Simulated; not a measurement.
## P, bcc: geometry optimisation

All numbers below come from DFT, revPBE, plane waves (420 eV) with PAW, scalar-relativistic. The PAW files were generated under PBE, with cores re-solved for the functional.

k-point mesh 14×14×14, Fermi-Dirac smearing 0.1 eV, no spin polarisation. Cell and atoms relax.

Starting structure:

```yaml
crystal:
  lattice:
    - [-1.5612668457, 1.5612668457, 1.5612668457]
    - [1.5612668457, -1.5612668457, 1.5612668457]
    - [1.5612668457, 1.5612668457, -1.5612668457]
  atoms:
    - { symbol: P, position: [0.0, 0.0, 0.0] }
hamiltonian:
  xc: revpbe
  pseudopotentials:
    kind: paw
    paw:
      P: "pseudopotentials/P.paw"
basis:
  ecutwfc: 420
  fft_grid_basis: typed
kpoints:
  mp_grid: { grid: [14, 14, 14], shift: [0, 0, 0] }
magnetization:
  spin_polarized: false
scf:
  occupations: { method: fermi_dirac, width: 0.1 }
relax:
  max_steps: 60
  f_tol: 0.01
  cell: {}
output:
  write_density: true
  write_potential: true
  elf: true
  volumetric_format: npy
```

Problem. What cell does the relaxation end in?

Solution. Im-3m with a = 3.063 Å; 14.37 Å³ per atom against 15.22 at the start (-5.6 %).

Problem. How much energy does the relaxation gain?

Solution. 13.7 meV per atom.

Run time: the revPBE relaxation behind this needed 2.7 s of wall time on 2 threads of Arm Neoverse V1. The host was shared, and the program was a development build.
